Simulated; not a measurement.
# Si and B on the sites of diamond: ordering energies of Si3B

All numbers below come from an electronic-structure code, DFT PBE, scalar-relativistic, plane waves, PAW. All cells share a 420 eV cutoff and Γ-centred k meshes spaced about 0.3 Å⁻¹ or finer (0.25 for metals, 2π included). No spin polarisation.

All energies are static (0 K, no zero-point motion). Each row is a relaxed arrangement of Si and B on shared sites of the diamond type. The column n gives the unlike atoms among the 4 nearest shared sites, averaged over those sites; energies count from the lowest row.

```csv
row,space group,source,atoms,n (of 4),V (Å³/atom),gap on mesh (eV),ΔE (meV/atom)
1,R-3m (No. 166),invented,8,1.50,16.55,0,?
2,P-4m2 (No. 115),invented,4,2.00,16.00,0,23
3,Pmmn (No. 59),invented,8,2.00,16.16,0,0
```

The cell of row 1:

```cif
data_structure
_symmetry_space_group_name_H-M 'P 1'
_symmetry_Int_Tables_number 1
_cell_length_a 12.3348
_cell_length_b 12.3348
_cell_length_c 12.3348
_cell_angle_alpha 16.525
_cell_angle_beta 16.525
_cell_angle_gamma 16.525
_cell_volume 132.40
loop_
_atom_site_label
_atom_site_type_symbol
_atom_site_fract_x
_atom_site_fract_y
_atom_site_fract_z
_atom_site_occupancy
Si1 Si 0.29289 0.29289 0.29289 1
Si2 Si 0.77239 0.77239 0.77239 1
Si3 Si 0.46785 0.46785 0.46785 1
Si4 Si 0.22761 0.22761 0.22761 1
Si5 Si 0.53215 0.53215 0.53215 1
Si6 Si 0.70711 0.70711 0.70711 1
B1 B 0.97693 0.97693 0.97693 1
B2 B 0.02307 0.02307 0.02307 1
```

Question: Estimate the missing energy, and say where the row ranks.

Answer: 136 meV/atom, above row 2, the highest. It has the fewest unlike neighbours and lies highest, so they lower the energy here. Rows 2 and 3 share n and still differ by 23 meV/atom, so farther pairs, strain or a change of electronic state count too. Row 1: Si on its first site has 3 B at 2.14 Å and 1 Si at 2.38 Å; Si on its second site is surrounded by 4 Si at 2.30–2.38 Å; around Si on its third site lie 4 Si at 2.30–2.35 Å; B is surrounded by 1 B at 1.68 Å and 3 Si at 2.14 Å.

Only small cells were tried. Some candidate types were left out of the draw beforehand, so a known form may be missing.

Row 1 is the only arrangement with B–B bonds; in the other two, each boron has only silicon neighbours. Its penalty of 136 meV/atom is unlikely to be mainly ionic, because Si and B differ little in electronegativity. Size mismatch and electron deficiency are the more plausible causes. The B–B contact of 1.68 Å is short, but the same boron atoms are held by Si–B bonds stretched to 2.14 Å, which suggests that the silicon layers keep the boron layers from contracting sideways. Pairing the boron also concentrates the missing valence electrons in one region. With only one row at lower n, these effects can't be separated from a preference for unlike neighbours as such.

The zero gaps fit the electron count: boron brings one electron fewer than silicon, leaving the bonding states of a tetrahedral network partly empty. Boron usually relieves this deficiency through multicentre bonding in clusters, which the diamond topology hinders. The ranking therefore doesn't show that even row 3 would resist separation into silicon and a boron-rich silicide.

Time and hardware: 7 of the runs behind this (1 unconverged or failed) lasted 18 s to 2.4 min of wall time each (median 47 s), on 1 to 3 threads of Arm Neoverse V2. For example: PBE cell relaxation (5 runs, 4 to 8 atoms), 18 s to 2.4 min each on one thread; PBE phonon run, 1.9 min on 3 threads. Launch command of the longest: `dft run input.yaml --threads 1 --pin off --max-ram 2560MiB --backend cpu --events-out ev --progress --plain --runs-dir out`. Each time covers all that its run computed. The hosts were shared, and the program was a development build.
